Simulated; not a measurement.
GeCl2: rattling a relaxed structure

It was reached by relaxing an invented guess, and it needn't be the stable form of this composition.

All numbers below come from DFT PBE+D3(BJ), scalar-relativistic, plane waves, PAW. Plane waves to 420 eV, a k mesh through Γ of 6×6×6 on the computed 3-atom cell and Gaussian smearing (0.02 eV); no spin polarisation.

The cell below (3 atoms, space group R3m (No. 160)) is relaxed within its symmetry.

```
CELL_PARAMETERS angstrom
2.33038 1.34544 4.48013
-2.33038 1.34544 4.48013
0.00000 -2.69089 4.48013
ATOMIC_POSITIONS crystal
Ge 0.65039 0.65039 0.65039
Cl 0.97825 0.97825 0.97825
Cl 0.48164 0.48164 0.48164
```

For the test a repeat of it with 6 atoms (edges 4.66, 5.23, 8.07 Å) was strained at random (σ = 1.5 % a component), the atoms were moved at random (σ = 0.15 Å), and all was relaxed again on a coarse 4×4×2 mesh (in the run’s order of axes) with 0.10 eV smearing, with no symmetry imposed.

Problem. What happens?

Solution. It doesn't return. The energy falls by 80 meV/atom on that mesh, the volume changes by -0.9 %, and the end has space group C2 (No. 5) at a loose tolerance. Relaxed again on a 6×6×4 mesh with 0.02 eV smearing, the new structure lies 81 meV/atom below the first (mesh in the axes of the run's cell; the cell below is made exact in the group named). Space group C2 (No. 5), monoclinic, a = 12.307 Å, b = 3.904 Å, c = 7.238 Å, β = 102.9°. Ge has 2 Cl at 2.40–2.49 Å, 2 Cl at 2.71–2.83 Å and 1 Cl at 2.98 Å; around Cl on its first site lie 1 Ge at 2.49 Å and 1 Ge at 2.71 Å; Cl on its second site is surrounded by 1 Ge at 2.40 Å, 1 Ge at 2.83 Å and 1 Ge at 2.98 Å.

```
CELL_PARAMETERS angstrom
6.15355 -1.95189 0.00000
6.15355 1.95189 0.00000
-1.61968 0.00000 7.05484
ATOMIC_POSITIONS crystal
Ge 0.46032 0.02215 0.23221
Ge 0.97785 0.53968 0.76779
Cl 0.80889 0.44433 0.32954
Cl 0.31701 0.93575 0.91719
Cl 0.06425 0.68299 0.08281
Cl 0.55567 0.19111 0.67046
```

Wall time of the runs, where recorded: PBE+D3(BJ) single point (6 atoms), 5.2 s; PBE+D3(BJ) cell relaxation (3 runs, 3 to 6 atoms), 10 s to 5.8 min each. They ran on one thread of Arm Neoverse V2. Launch command: `dft run input.yaml --threads 1 --pin off --max-ram 3072MiB --backend cpu --events-out ev --progress --plain --runs-dir out`. Each time covers all that its run computed. The hosts were shared with other jobs. The program was a development build.
